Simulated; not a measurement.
Crystal: SiC.

```
CELL_PARAMETERS angstrom
0.00000 2.41751 2.41751
2.41751 0.00000 2.41751
2.41751 2.41751 0.00000
ATOMIC_POSITIONS crystal
Si 0.00000 0.00000 0.00000
C 0.50000 0.50000 0.50000
```

The cell was built by a generator and needn't be a form met in nature.

* Program: an electronic-structure code
* Task: relaxation of cell and atoms
* Functional: revPBE
* Dispersion: D3(BJ)
* Potentials or basis: built-in PAW
* Cutoff: 420 eV (not typed: the program's choice for these potentials)
* k mesh: 10 × 10 × 10
* Occupations: fermi-dirac, width 0.05 eV
* Spin: no spin polarisation

At the start: volume 14.13 Å³/atom.

How do energy, volume and symmetry change on relaxing?

It ends after 11 steps and the volume is 7.96 Å³/atom (-43.7 %); space group Fm-3m (No. 225, to 0.05 Å).

The path:
```csv
step,energy change (eV),largest force (eV/Å),volume (Å³)
1,0.0000,0.0000,28.26
2,-0.7316,0.0000,24.37
3,-1.6753,0.0000,20.82
4,-2.3413,0.0000,17.63
5,-2.4196,0.0000,15.02
6,-2.4666,0.0000,15.99
7,-2.4669,0.0000,15.92
8,-2.4669,0.0000,15.92
9,-2.4645,0.0000,15.92
10,-2.4645,0.0000,15.91
11,-2.4645,0.0000,15.91
```

Final structure:
```
CELL_PARAMETERS angstrom
0.00000 1.99628 1.99628
1.99628 0.00000 1.99628
1.99628 1.99628 0.00000
ATOMIC_POSITIONS crystal
Si 0.00000 0.00000 0.00000
C 0.50000 0.50000 0.50000
```

Caveat: the volume moved by over 15 %; the plane-wave basis is chosen anew once the cell has moved, so the energies of steps on either side of that aren't comparable; pairwise dispersion overbinds metals, which lowers pressure and volume; the PAW data sets come from PBE, with cores solved anew for the run's functional, which leaves a small shift of forces and pressure.

Cost: the revPBE+D3(BJ) cell relaxation behind this (2 atoms in its input) took 5.8 s (wall time) on 2 threads of Arm Neoverse V1, with a peak memory of 0.28 GiB. Launch command: `dft run input.yaml --threads 2 --pin off --max-ram 5632MiB --backend cpu --events-out ev --progress --plain --runs-dir out`. The host was shared with other jobs. The program was a development build.
